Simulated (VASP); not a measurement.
Set up this calculation in VASP 6.6.1, as the native input.

| Property | Result |
| --- | --- |
| Task | single point |
| Functional | LDA |
| Potentials or basis | VASP PAW LDA potentials, release 64 (C, F) |
| Cutoff | 400 eV |
| k mesh | 1 × 1 × 1 |
| Occupations | gaussian, width 0.01 eV |
| Spin | no spin polarisation |
| Further INCAR settings | ALGO = Fast; EDIFF = 1e-06; ISYM = 0 |

The structure of CF4 lies in POSCAR:

```
CF4                                     
1.0
   12.5430149288      0.0000000000      0.0000000000
    0.0000000000     13.0430149288      0.0000000000
    0.0000000000      0.0000000000     13.5430149288
  C               F             
     1     4
Selective dynamics
Direct
     0.4999999938000030    0.5038334516000020    0.5000000197999981   F   F   F
     0.4108550892852712    0.4697829931282892    0.4556695974732451   T   T   T
     0.4803397291935710    0.5202988281108399    0.5963033369459901   T   T   T
     0.5775192671164548    0.4332963787055970    0.4906425863438669   T   T   T
     0.5312876541221038    0.5919520167732998    0.4573850555596225   T   T   T
```

These files were run (other wordings do the same):

INCAR

```
SYSTEM = CF4
  PREC = Accurate
  ENCUT = 400
  EDIFF = 1E-6
  ISMEAR = 0
  SIGMA = 0.01
  LREAL = .False.
  LASPH = .True.
  NELM = 100
  ALGO = Fast
  ISIF = 2
  LWAVE = .False.
  LCHARG = .False.
  GGA = CA
  ISYM = 0
```

KPOINTS

```
Automatic mesh
0
Gamma
  1 1 1
  0 0 0
```

Potentials or basis: VASP PAW LDA potentials, release 64 (C, F).

Run with:

```console
$ cat potpaw_LDA.64/C/POTCAR potpaw_LDA.64/F/POTCAR > POTCAR
$ mpirun -np 4 vasp_gam > vasp.out
```

It gave:

```
Largest force                   : 0.913 eV/Å
Gap between the frontier levels : 10.20 eV
```

It took 13 s on 4 MPI ranks on Intel(R) Xeon(R) 6975P-C (Granite Rapids), on a shared host, peak memory 0.4 GiB a rank.
